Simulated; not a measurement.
Computed with DFT PBE, scalar-relativistic, plane waves, PAW. All cells share a 420 eV cutoff and Γ-centred k meshes spaced at most about 0.3 Å⁻¹ (about 0.25 or finer for metals, 2π included). No spin polarisation.

These are static total energies at zero pressure.

Question: Order these relaxed structures of Te₂O by energy, lowest first, with the energy over the lowest of them.
A.

```
Te O
1.0
     6.02935    0.00000    0.00000
     0.00000    6.02935    0.00000
     0.00000    0.00000    4.42279
Te O
4 2
Cartesian
  0.0000 0.0000 0.0000
  3.0147 3.0147 0.0000
  0.0000 3.0147 0.7033
  3.0147 0.0000 3.7195
  0.0000 3.0147 2.5621
  3.0147 0.0000 1.8607
```

B.

```
Te O
1.0
     3.37030    0.00000    0.00000
    -1.68515    2.91877    0.00000
     0.00000    0.00000    7.20410
Te O
2 1
Direct
  0.00000 0.00000 0.28255
  0.00000 0.00000 0.71745
  0.00000 0.00000 0.00000
```

Answer: A (0 meV/atom), B (199 meV/atom). Forms: A P4/nmm; B P6/mmm. Counting O atoms around Te (those within 1.25 times the shortest such distance or 1.15 times the sum of covalent radii, 1.27 where that leaves under three; a plus sign parts nearer from farther groups; the shortest distance is added where it exceeds 1.18 times the sum of covalent radii; a slash parts the counts of unlike sites): A has Te 1+1/4+4 from 3.5 Å; B has Te 1. Both come from invented guesses.

These runs have no spin–orbit coupling, which can matter for Te. Cells relaxed within their symmetry can be saddle points. Some candidate types were left out of the draw beforehand, so a known form may be missing.
